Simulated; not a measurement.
## Is this Be₂ZnO₃ structure a true minimum?

The structure comes from a generated guess, relaxed at this level; another structure or a mixture of phases may lie lower.

Theory: DFT PBE, scalar-relativistic, plane waves, PAW. Cutoff 420 eV; k points 12×12×4 on the computed 6-atom cell (Γ-centred); Gaussian smearing, width 0.02 eV; no spin polarisation.

The cell below (6 atoms, space group P-3m1 (No. 164)) is relaxed within its symmetry.

```
Be Zn O
1.0
     2.72356    0.00000    0.00000
    -1.36178    2.35867    0.00000
     0.00000    0.00000    6.90651
Be Zn O
2 1 3
Direct
  0.33333 0.66667 0.65211
  0.66667 0.33333 0.34789
  0.00000 0.00000 0.00000
  0.66667 0.33333 0.79711
  0.00000 0.00000 0.50000
  0.33333 0.66667 0.20289
```

For the test a repeat of it with 12 atoms (edges 2.72, 4.72, 6.91 Å) was strained at random (σ = 1.5 % a component), the atoms were moved at random (σ = 0.10 Å), and all was relaxed again on a coarse 6×4×2 mesh (in the run’s order of axes) with 0.10 eV smearing, with no symmetry imposed.

Q: Is the structure stable against such a distortion?

A: It doesn't return. The energy falls by 412 meV/atom on that mesh, the volume changes by 15.4 %, and the end has space group I-4m2 (No. 119) at a loose tolerance. Relaxed again on a 12×12×12 mesh with 0.02 eV smearing, the new structure lies 412 meV/atom below the first (mesh in the axes of the run's cell; the cell below is made exact in the group named). Space group I-4m2 (No. 119), tetragonal, a = 2.844 Å, c = 12.659 Å. Be is surrounded by 4 O at 1.68–1.69 Å; Zn is surrounded by 4 O at 1.96 Å; around O on a site of symmetry 2mm lie 2 Be at 1.68 Å and 2 Zn at 1.96 Å; O on a site of symmetry -4m2 has 4 Be at 1.69 Å.

```xyz
6
Lattice="-1.4221 1.4221 6.3293 1.4221 -1.4221 6.3293 1.4221 1.4221 -6.3293" Properties=species:S:1:pos:R:3 pbc="T T T"
Be    0.0000    0.0000   10.4069
Be    0.0000    0.0000    2.2517
Zn    0.0000    0.0000    6.3293
O     0.0000    1.4221    4.9764
O     1.4221    0.0000    3.1647
O     0.0000    1.4221    1.3530
```

Wall time of the runs, where recorded: PBE single point (12 atoms), 5.1 s; PBE cell relaxation (3 runs, 6 to 12 atoms), 15 s to 5.2 min each. They ran on one thread of Arm Neoverse V2. Launch command: `dft run input.yaml --threads 1 --pin off --max-ram 2560MiB --backend cpu --events-out ev --progress --plain --runs-dir out`. This isn't a like-for-like benchmark. The hosts were shared, so the times are rough. The program was a development build.
